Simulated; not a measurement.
# Co (hcp type): a relaxation

Wanted: a converged relaxation for Co (hcp type), and a check of what comes out. The structure is shown as the input types it.

Computed with an electronic-structure code (Kohn-Sham DFT, with the functional, basis and potentials that each input names, unless a step's input says otherwise).

1 further run of the same task is left out (set aside as unsound or not needed).

**1. The starting structure**

It takes space group P6_3/mmc (No. 194, hexagonal). The conventional cell has a = 2.491 Å, b = 2.491 Å, c = 4.036 Å, α = 90.00°, β = 90.00°, γ = 120.00°. Co (site symmetry -6m2) has 12 Co at 2.48 to 2.49 Å as nearest neighbours.

As a file:

```cif
data_structure
_symmetry_space_group_name_H-M 'P 1'
_symmetry_Int_Tables_number 1
_cell_length_a 2.4911
_cell_length_b 2.4911
_cell_length_c 4.0356
_cell_angle_alpha 90.000
_cell_angle_beta 90.000
_cell_angle_gamma 120.000
_cell_volume 21.69
loop_
_atom_site_label
_atom_site_type_symbol
_atom_site_fract_x
_atom_site_fract_y
_atom_site_fract_z
_atom_site_occupancy
Co1 Co 0.33333 0.66667 0.25000 1
Co2 Co 0.66667 0.33333 0.75000 1
```

**2. The calculation**

Input file input.yaml:

```yaml
crystal:
  lattice:
    - [2.4911007134, 0.0, 0.0]
    - [-1.2455503567, 2.1573565012, 0.0]
    - [0.0, 0.0, 4.0355831558]
  atoms:
    - { symbol: Co, position: [0.3333333333, 0.6666666667, 0.25], spin: 1.7 }
    - { symbol: Co, position: [0.6666666667, 0.3333333333, 0.75], spin: 1.7 }
magnetization:
  spin_polarized: true
  spin_orbit: true
kpoints:
  mp_grid: { grid: [20, 20, 11] }
scf:
  occupations: { method: fermi_dirac, width: 0.1 }
  max_iter: 100
hamiltonian:
  xc: pbe
  pseudopotentials: { kind: nc }
output:
  forces: true
  stress: true
relax:
  f_tol: 0.005
  max_steps: 40
  cell: {}
```

Launch:

```
dft run input.yaml --threads 3 --pin off --max-ram 9216MiB --backend cpu --events-out ev --progress --plain --runs-dir out
```

The log of the run:

```text
Error: 2 input errors — fix all and re-run
  1. inconsistent input (magnetization.spin_orbit, magnetization.noncollinear): true requires noncollinear: true — spin–orbit coupling acts on 2-spinor wavefunctions; set both flags
  2. inconsistent input (magnetization.spin_orbit, hamiltonian.pseudopotentials.kind): true requires a fully-relativistic hamiltonian.pseudopotentials.kind (nc_fr or paw_fr), or kind: all_electron without datasets and paw, which then solves Dirac's equation on LAPW. paw_fr resolves this project's PAW files (source: dft) by j as it reads them
```

It took 0.03 s on 3 threads of Arm Neoverse V1, shared host; peak memory 0.031 GiB.

**3. What went wrong**

The program refused the input before any cycle. Its message: «2 input errors — fix all and re-run 1. inconsistent input (magnetization.spin_orbit, magnetization.noncollinear): true requires noncollinear: true — spin–orbit coupling acts on 2-spinor wavefunctions; set both flags»

In the input, magnetization.spin_orbit is true. The potentials chosen hold no spin-orbit term, or the run isn't non-collinear.

Remedy: delete magnetization.spin_orbit (the default then holds).

**4. The mended run**

Other changes include scf.max_iter, hamiltonian.pseudopotentials.

input.yaml, as its differences from that of step 2:

```diff
@@ -10,3 +10,2 @@
   spin_polarized: true
-  spin_orbit: true
 kpoints:
@@ -15,6 +14,5 @@
   occupations: { method: fermi_dirac, width: 0.1 }
-  max_iter: 100
 hamiltonian:
   xc: pbe
-  pseudopotentials: { kind: nc }
+  pseudopotentials: { kind: paw }
 output:
```

Launch:

```
dft run input.yaml --threads 3 --pin off --max-ram 9216MiB --backend cpu --events-out ev --progress --plain --runs-dir out
```

Excerpt of the output:

```text
[...]
Basis set: ecut = 420 eV, 391 PW (Γ), exchange–correlation on 36×36×54 points (8 copies of the dense FFT grid, shifted against one another)
[...]
Magnetic group: BNS 194.263 (UNI 1493), of the structure as read, at distance tolerance 2.8e-5 Å
k-points: 264 of 4400
[...]
SCF iter   1: F=—  HF=-10251.700217 eV  |F-HF|=—  |Δ(HF+E_count)|=         —  Δρ=1.02e-1 (↑3.61e-2 ↓1.02e-1)  dr2=2.37e0  dr2_m=2.21e-1  M=3.253 μB ∫|m|=3.385 μB  β_m=0.30  ethr=3.10e-3  ⟨swp⟩=4.8  Hψ=44476  notcnv=0
[...]
preconditioner: auto → none  [metal: Δε(μ)=0.003 eV  Ē_g=9.088 eV  σ=0.100 eV  W_gap=0.01  n_scr=8 (ndim 8)  ℏωp=33.8 eV  f_vac=0.000  D(μ)=2.08/eV (n_scr^D=22)  sad-step TF]
SCF iter   2: F=—  HF=-10250.973126 eV  |F-HF|=—  |Δ(HF+E_count)|=   7.27e-1  Δρ=4.52e-2 (↑2.09e-2 ↓4.52e-2)  dr2=1.50e-1  dr2_m=2.02e-1  M=3.298 μB ∫|m|=3.471 μB  β_m=0.37  ethr=3.10e-3  ⟨swp⟩=2.6  Hψ=23194  notcnv=0  defer=50
[...]
relax step   1: F+E_penalty+E_count = -10252.33377011 eV  Δ(F+E_penalty+E_count) = +0.000e0 eV  max|allowed force component| = 1.850e-17 eV/Å  Δτ_max = 0.0000 Å  P = +0.409 GPa  Ω = 21.688 Å³  (10 SCF iters, dr2 threshold 1.00e-7 eV, accepted)
[...]
Basis set: ecut = 420 eV, 403 PW (Γ), exchange–correlation on 36×36×54 points (8 copies of the dense FFT grid, shifted against one another)
[...]
relax step   2: F+E_penalty+E_count = -10252.33378853 eV  Δ(F+E_penalty+E_count) = -1.842e-5 eV  max|allowed force component| = 2.082e-17 eV/Å  Δτ_max = 0.0000 Å  P = +0.189 GPa  Ω = 21.710 Å³  energy of the carried Pulay correction = -2.493e-5 eV  (7 SCF iter
[...]
relax step   3: F+E_penalty+E_count = -10252.33377878 eV  Δ(F+E_penalty+E_count) = +9.742e-6 eV  max|allowed force component| = 5.782e-18 eV/Å  Δτ_max = 0.0000 Å  P = -0.002 GPa  Ω = 21.729 Å³  energy of the carried Pulay correction = -4.637e-5 eV  (7 SCF iter
[...]
SCF iter   6: F=—  HF=-10252.333826 eV  |F-HF|=—  |Δ(HF+E_count)|=  1.13e-10  Δρ=2.43e-7 (↑2.43e-7 ↓1.87e-7)  dr2=2.14e-11  dr2_m=1.80e-13  M=3.211 μB ∫|m|=3.542 μB  β_m=0.93  ethr=1.00e-12  ⟨swp⟩=1.8  Hψ=14263  notcnv=0
SCF iter   7: F=-10252.333826 eV  HF=-10252.333826 eV  |F-HF|=1.09e-11  |Δ(HF+E_count)|=  3.64e-12  Δρ=1.11e-7 (↑7.77e-8 ↓1.11e-7)  dr2=4.51e-12  dr2_m=7.10e-14  M=3.211 μB ∫|m|=3.542 μB  ethr=1.00e-12  ⟨swp⟩=3.6  Hψ=45096  notcnv=0
[...]
relax step   4: F+E_penalty+E_count = -10252.33382607 eV  Δ(F+E_penalty+E_count) = -4.728e-5 eV  max|allowed force component| = 2.313e-18 eV/Å  Δτ_max = 0.0000 Å  P = +0.001 GPa  Ω = 21.729 Å³  stress off target by 1.88e-3 GPa  SCF on the basis re-selected at 
[...]
SCF converged after 7 iterations
Magnetization: 3.2113 μB (18.6056 up, 15.3944 down)
[...]
Free energy (F): -10252.333826 eV
[...]
E sigma→0 (E₀):  -10252.304018 eV
[...]
Fermi energy:    18.670338 eV
[...]
  P = ⅓ Tr σ = 0.0007 GPa (0.007 kbar)
--- Relaxed structure (3 steps of the walk, 3 accepted, 1 SCFs on fresh bases) ---
[...]
```

It took 29 s on 3 threads of Arm Neoverse V1, shared host; peak memory 0.48 GiB.

**5. Summary of results**

| quantity | value |
| --- | --- |
| first try | refused |
| cause | spin-orbit request without its set-up |
| second try | converged |
| energy (zero set by the potentials) | -10252.3338 eV |
| pressure | 0.00 GPa |
| absolute moment | 3.54 μB |
| largest force | 0.000 eV/Å |

What this shows: The second try converges.
